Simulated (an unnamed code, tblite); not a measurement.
# Rb₃Sb with GFN1-xTB from a Python script

These are simulated results from tblite 0.8.0, not measurements. The cell was built from a prototype and was relaxed with r2SCAN in plane waves (unnamed code). Not every such cell is a known phase. All runs are without spin polarisation.

It is cubic, Fm-3m (No. 225); conventional cell a = 8.836 Å, 43.12 Å³ an atom. Rb is surrounded by 4 Rb at 3.83 Å and 4 Sb at 3.83 Å; Rb is surrounded by 8 Rb at 3.83 Å and 6 Sb at 4.42 Å; Sb is surrounded by 14 Rb at 3.83–4.42 Å.

tblite solves periodic systems at the zone centre alone, so the script builds a cluster of 1×1×1 conventional cells (16 atoms), which folds in a coarse mesh of k points.

Input script:

```python
import json
from ase import Atoms
from ase.build import make_supercell
from ase.units import Bohr, GPa, Hartree
from tblite.interface import Calculator

atoms = Atoms(['Rb', 'Rb', 'Rb', 'Sb'],
              cell=[[-0.0, 4.41816, 4.41816], [4.41816, -0.0, 4.41816], [4.41816, 4.41816, -0.0]],
              scaled_positions=[[0.25, 0.25, 0.25], [0.75, 0.75, 0.75], [0.5, 0.5, 0.5], [0.0, -0.0, 0.0]],
              pbc=True)
cluster = make_supercell(atoms, [[-1, 1, 1], [1, -1, 1], [1, 1, -1]])
calc = Calculator('GFN1-xTB', cluster.numbers, cluster.positions / Bohr, lattice=cluster.cell[:] / Bohr, periodic=cluster.pbc)
calc.set('temperature', 0.02 / Hartree)
calc.set('max-iter', 150)
res = calc.singlepoint()
levels = res.get('orbital-energies') * Hartree
nv = round(res.get('orbital-occupations').sum() / 2)
cells = len(cluster) // len(atoms)
out = {'energy_per_cell': res.get('energy') * Hartree / cells, 'homo': levels[nv - 1], 'lumo': levels[nv],
       'stress': (-res.get('virial') * Hartree / cluster.get_volume() / GPa).tolist(), 'charges': res.get('charges')[:len(atoms)].tolist(), 'electrons': 2 * nv / cells}
json.dump(out, open('results.json', 'w'))
for key, value in out.items():
    print(key, value)
```

Command: `python run.py`.

What it printed:

```
------------------------------------------------------------
  cycle        total energy    energy error   density error
------------------------------------------------------------
      1      24.94291358036   2.4868844E+01   7.2576692E-01
      2      264.6080357817   2.3966512E+02   1.9984744E+00
      3      185.7921565416  -7.8815879E+01   1.6566932E+00
      4      956.6126682004   7.7082051E+02   2.4060765E+00
      5      1055.866002310   9.9253334E+01   2.5449310E+00
      6      137.0791498173  -9.1878685E+02   1.0183320E+00
      7      126.0900446049  -1.0989105E+01   9.7431006E-01
      8     -2.669210449850  -1.2875926E+02   1.1058065E+00
      9      141.9019396756   1.4457115E+02   1.1792318E+00
     10      147.0037844828   5.1018448E+00   1.2200188E+00
     11      151.2819797333   4.2781953E+00   1.2282822E+00
     12      79.99742183139  -7.1284558E+01   1.4966547E+00
     13      8.105465078415  -7.1891957E+01   1.3306551E+00
     14      73.09601755076   6.4990552E+01   9.6745175E-01
     15      38.84786559944  -3.4248152E+01   1.3820697E+00
     16      39.35250829156   5.0464269E-01   1.3670383E+00
     17      65.01157090615   2.5659063E+01   9.1465917E-01
     18      20.36019014761  -4.4651381E+01   1.4521964E+00
     19      11.32135584545  -9.0388343E+00   1.3545572E+00
     20      10.57617757189  -7.4517827E-01   1.3370500E+00
     21      4.585057247048  -5.9911203E+00   1.2813988E+00
     22      2.502915110632  -2.0821421E+00   1.1491654E+00
     23      12.55767933070   1.0054764E+01   1.0786394E+00
     24      10.65574418543  -1.9019351E+00   9.8247075E-01
     25      2.498122215840  -8.1576220E+00   8.1277144E-01
     26     -11.08238989872  -1.3580512E+01   4.1179484E-01
     27      227.5144804093   2.3859687E+02   1.3889461E+00
     28      67.99622907128  -1.5951825E+02   1.0974054E+00
     29      68.15294003576   1.5671096E-01   7.7763847E-01
     30      11.22717519496  -5.6925765E+01   7.8664163E-01
     31     -13.70986931421  -2.4937045E+01   1.9293062E-01
     32      353.8144082090   3.6752428E+02   1.6948084E+00
     33      5.565303437117  -3.4824910E+02   9.5261401E-01
     34      66.93496214089   6.1369659E+01   1.0460818E+00
     35      67.89904024690   9.6407811E-01   8.0136997E-01
     36      8.814530756792  -5.9084509E+01   5.7509712E-01
     37      56.41560556684   4.7601075E+01   1.0206807E+00
     38      222.3042495104   1.6588864E+02   1.4561404E+00
     39      10.65865594137  -2.1164559E+02   6.9403849E-01
     40      17.92707369631   7.2684178E+00   6.1616151E-01
     41      401.1637308572   3.8323666E+02   1.8097385E+00
     42      375.4190646357  -2.5744666E+01   1.7509753E+00
     43     -6.702985121078  -3.8212205E+02   3.3428907E-01
     44      22.24143410675   2.8944419E+01   5.0654629E-01
     45     -11.73028847843  -3.3971723E+01   3.2801110E-01
     46     0.8182021838263   1.2548491E+01   5.6731914E-01
     47      26.22244076647   2.5404239E+01   8.1355694E-01
     48      58.74978287209   3.2527342E+01   7.5341658E-01
     49      31.47693591677  -2.7272847E+01   8.8374670E-01
     50      25.38509222748  -6.0918437E+00   7.9160858E-01
     51      11.52549828608  -1.3859594E+01   5.6108149E-01
     52      11.48963893187  -3.5859354E-02   5.6418575E-01
     53     -1.379653615623  -1.2869293E+01   4.3544641E-01
     54     -11.24827914478  -9.8686255E+00   2.2004225E-01
     55      62.40427124484   7.3652550E+01   9.1470612E-01
     56      70.94215489464   8.5378836E+00   8.0442038E-01
     57      3.190446203790  -6.7751709E+01   5.9286130E-01
     58     -12.21420203138  -1.5404648E+01   1.5377470E-01
     59      77.79068032207   9.0004882E+01   9.2455048E-01
     60      67.61243031494  -1.0178250E+01   7.7560503E-01
     61      2.076869535307  -6.5535561E+01   6.3522860E-01
     62     -8.183398366782  -1.0260268E+01   3.2417695E-01
     63     -6.187226245706   1.9961721E+00   2.4105642E-01
     64      29.52434173899   3.5711568E+01   5.7548630E-01
     65     -5.937772873468  -3.5462115E+01   2.6666269E-01
     66     -12.68669831218  -6.7489254E+00   2.2040549E-01
     67     -12.55673177397   1.2996654E-01   2.8252789E-01
     68     -11.06283686659   1.4938949E+00   2.8228724E-01
     69     -11.88673113979  -8.2389427E-01   2.2616834E-01
     70     -12.65429038579  -7.6755925E-01   1.7447256E-01
     71     -13.21028372861  -5.5599334E-01   1.2913739E-01
     72     -13.56042560067  -3.5014187E-01   8.9673636E-02
     73     -13.71836056695  -1.5793497E-01   6.0178768E-02
     74     -13.76497791539  -4.6617348E-02   4.1363566E-02
     75     -13.77123595652  -6.2580411E-03   3.0790159E-02
     76     -13.77199482051  -7.5886398E-04   2.4761906E-02
     77     -13.76797669411   4.0181264E-03   2.2501455E-02
     78     -13.76039129710   7.5853970E-03   2.2848704E-02
     79     -13.75931065811   1.0806390E-03   2.1821326E-02
     80     -13.77151220658  -1.2201548E-02   1.3728386E-02
     81     -13.76914425626   2.3679503E-03   8.9710506E-03
     82     -13.75551174101   1.3632515E-02   1.1720279E-02
     83     -13.75363067741   1.8810636E-03   1.1953938E-02
     84     -13.77121425042  -1.7583573E-02   7.4843908E-03
     85     -13.76946002018   1.7542302E-03   1.2848562E-02
     86     -13.75459687542   1.4863145E-02   1.8443346E-02
     87     -13.74801571358   6.5811618E-03   1.9568735E-02
     88     -13.75227938639  -4.2636728E-03   1.7278220E-02
     89     -13.76293648906  -1.0657103E-02   1.2072408E-02
     90     -13.77046894919  -7.5324601E-03   6.6643840E-03
     91     -13.77323908570  -2.7701365E-03   2.6881000E-03
     92     -13.77367901364  -4.3992794E-04   9.3640538E-04
     93     -13.77362689279   5.2120846E-05   1.2444012E-03
     94     -13.77362081090   6.0818932E-06   1.3802113E-03
     95     -13.77366632340  -4.5512501E-05   1.2235862E-03
     96     -13.77368242641  -1.6103015E-05   1.0778423E-03
     97     -13.77367997963   2.4467883E-06   1.0351678E-03
     98     -13.77348685808   1.9312155E-04   1.5879662E-03
     99     -13.77338162098   1.0523710E-04   1.7683264E-03
    100     -13.77343541450  -5.3793520E-05   1.5137857E-03
    101     -13.77355684072  -1.2142622E-04   1.0477055E-03
    102     -13.77363375028  -7.6909557E-05   7.6998095E-04
    103     -13.77366846178  -3.4711500E-05   7.1825392E-04
    104     -13.77368081736  -1.2355587E-05   6.9956699E-04
    105     -13.77368362013  -2.8027672E-06   4.4761122E-04
    106     -13.77367945401   4.1661206E-06   3.3940800E-04
    107     -13.77367835935   1.0946564E-06   3.9659264E-04
    108     -13.77368218293  -3.8235810E-06   3.1052196E-04
    109     -13.77368508355  -2.9006199E-06   1.0874327E-04
    110     -13.77368517773  -9.4174323E-08   7.2429994E-05
    111     -13.77368541704  -2.3931280E-07   3.5808962E-05
    112     -13.77368525558   1.6145988E-07   4.4674553E-05
    113     -13.77368539283  -1.3724520E-07   1.9760219E-05
------------------------------------------------------------

energy_per_cell -93.70026755059604
homo 45.83684303665073
lumo 45.83684304298475
stress [[3.669633604695006, 0.0002040742604385025, 0.00020406395825811496], [0.0002040742604387423, 3.6696338568405533, 0.00020407883249458735], [0.00020406395825815944, 0.00020407883249460616, 3.669633724518643]]
charges [0.41558792109090875, 0.4046457893312476, 0.37720218526517707, -1.194917769040296]
electrons 8.0
```

The cycle table is in hartree for the whole cluster, and the lines after it are in eV (the energy for one cell). The printed stress is in GPa and positive in compression, and the pressure is its mean diagonal.

GFN1-xTB gives no gap at the points read. On the same cell, plane-wave PBE (unnamed code, 6×6×6 k points and the special points) gives a gap of 0.53 eV and r2SCAN a gap of 1.05 eV; on shared hosts these took about 5 and 12 core-seconds on the 4-atom cell. Spin-orbit coupling, left out in all these runs, can cut or reorder the gap by tenths of an eV, up to about 1 eV with Pb or Bi. This method closes a gap that PBE finds, a failure in kind.

The same script was run on cells scaled at fixed shape and fractional coordinates:

| volume (Å³/atom) | energy (meV/atom) | pressure (GPa, positive in compression) | gap (eV) |
| --- | --- | --- | --- |
| 37.95 | 204.9 | 9.97 | 0.00 |
| 40.53 | 77.5 | 6.12 | 0.00 |
| 43.12 | 0.0 | 3.67 | 0.00 |
| 45.71 | -45.5 | 2.08 | 0.00 |
| 48.30 | -70.0 | 1.03 | 0.00 |

The minimum lies beyond the largest of these volumes.

xTB was fitted mostly to molecules, and a small cluster samples few k points, so gaps, pressures and kinks along a curve can be far from a solid's.

Spin-orbit coupling is left out, which matters wherever the heavy atoms make up the band edges.
